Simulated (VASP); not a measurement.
Runs of VASP 6.6.1 on Be3NF3. Symmetry: Pm-3m, No. 221, cubic system. The conventional cell has a = 3.676 Å, b = 3.676 Å, c = 3.676 Å, α = 90.00°, β = 90.00°, γ = 90.00°. Be (site symmetry 4/mmm) is surrounded by 2 N at 1.84 Å and 4 F at 1.84 Å. Around N (site symmetry m-3m) lie 6 Be at 1.84 Å. F (site symmetry 4/mmm) is surrounded by 4 Be at 1.84 Å. The cell comes from a database or a generator and needn't be the stable form of this composition.

| task | cell | cutoff (eV) | smearing | gap on the mesh (eV) | pressure (GPa) |
| --- | --- | --- | --- | --- | --- |
| relaxation of cell and atoms | relaxed | 600 | gaussian 0.02 eV | 6.54 | 0.1 |
| relaxation of cell and atoms | relaxed | 600 | gaussian 0.1 eV | 6.53 | 0.1 |
| single point | Pm-3m, 7.11 Å³/atom | 520 | gaussian 0.02 eV | 6.53 | -0.1 |
| single point | Pm-3m, 7.11 Å³/atom | 520 | gaussian 0.01 eV | 6.53 | -0.1 |
| single point | Pm-3m, 6.29 Å³/atom | 520 | gaussian 0.1 eV | 7.04 | (a) |
| single point | Pm-3m, 7.1 Å³/atom | 520 | gaussian 0.1 eV | 6.54 | 0.2 |

Alike in all rows: level PBE; potentials or basis VASP PAW PBE potentials, release 64 (Be, N, F); no spin polarisation; k mesh 6 × 6 × 6.

**Question.** Fill in the values left out.

**Answer.** (a) 27.3.

Caveats: the relaxation stopped at its first step, so nothing moved (some runs); so large a pressure means that the cell lies far from this level's equilibrium, or that cutoff or potentials fall short (some runs).

A k mesh can miss the band edges.

Wall time of the runs with 7 atoms in the input: PBE single point (4 runs), 24 to 33 s each; PBE cell relaxation (2 runs), 29 to 44 s each. They ran on one MPI rank of Intel Xeon Platinum 8488C (Sapphire Rapids). Launch command: `mpirun -np 1 vasp_std > vasp.out`. Each time covers all that its run computed. The hosts were shared with other jobs.
